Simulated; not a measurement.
Level of theory: DFT PBE, scalar-relativistic, plane waves, PAW. Cutoff 420 eV, Γ-centred meshes of about 0.25 Å⁻¹ or finer for metals and 0.3 Å⁻¹ for insulators (2π included), Gaussian smearing. No spin polarisation.

Temperature and zero-point effects are left out.

Compare these two cells of Ti₂TeP₂, each relaxed at this level.

A.

```cif
data_structure
_symmetry_space_group_name_H-M 'Immm'
_symmetry_Int_Tables_number 71
_cell_length_a 3.4400
_cell_length_b 3.4964
_cell_length_c 15.8781
_cell_angle_alpha 90.000
_cell_angle_beta 90.000
_cell_angle_gamma 90.000
_cell_volume 190.98
loop_
_atom_site_label
_atom_site_type_symbol
_atom_site_symmetry_multiplicity
_atom_site_Wyckoff_symbol
_atom_site_fract_x
_atom_site_fract_y
_atom_site_fract_z
_atom_site_occupancy
Ti1 Ti 4 j 0.50000 0.00000 0.82400 1
Te1 Te 2 a 0.00000 0.00000 0.00000 1
P1 P 4 j 0.00000 0.50000 0.83142 1
```

B.

```cif
data_structure
_symmetry_space_group_name_H-M 'I4/mmm'
_symmetry_Int_Tables_number 139
_cell_length_a 3.5855
_cell_length_b 3.5855
_cell_length_c 13.3382
_cell_angle_alpha 90.000
_cell_angle_beta 90.000
_cell_angle_gamma 90.000
_cell_volume 171.47
loop_
_atom_site_label
_atom_site_type_symbol
_atom_site_symmetry_multiplicity
_atom_site_Wyckoff_symbol
_atom_site_fract_x
_atom_site_fract_y
_atom_site_fract_z
_atom_site_occupancy
Ti1 Ti 4 e 0.50000 0.50000 0.11752 1
Te1 Te 2 a 0.00000 0.00000 0.00000 1
P1 P 4 d 0.00000 0.50000 0.25000 1
```

Question: Which is lower in energy, and by how much?

Answer: A is lower, by 30 meV/atom. A has space group Immm (No. 71), 19.1 Å³/atom and no gap on its mesh; B has space group I4/mmm (No. 139), 17.1 Å³/atom and no gap. Counting P or Te atoms around Ti (for each partner element, those within 1.25 times its shortest distance or 1.15 times the sum of covalent radii, where it is the nearest in units of that sum or under 1.3; a plus sign parts groups by distance over the sum of covalent radii), A has Ti 5+2 and B has Ti 8. The lower one is the more open, so pressure narrows the difference. Both come from trial cells of a structure search, whose lowest cell (Cmmm, 18.7 Å³/atom) lies 50 meV/atom below the lower of the two.

The k mesh leaves some 4 meV/atom of noise in the energy of each metallic cell. These runs have no spin–orbit coupling, which can matter for Te. A magnetic state wasn't ruled out in cells without spin, among them I4/mmm. Trial moments fell under 0.15 μB along the way in Immm; another start might hold them. Cells relaxed within their symmetry can be saddle points. Some types were kept out of the candidates beforehand, so the set may lack a known form.

Wall-clock times with 5 atoms in the input, where recorded: PBE single point (2 runs), 24 to 76 s each; PBE cell relaxation (3 runs), 1.7 to 3.4 min each. They ran on one thread of Arm Neoverse V1. Launch command: `dft run input.yaml --threads 1 --pin off --max-ram 2560MiB --backend cpu --events-out ev --progress --plain --runs-dir out`. Each time covers all that its run computed. The hosts were shared with other jobs. The program was a development build.
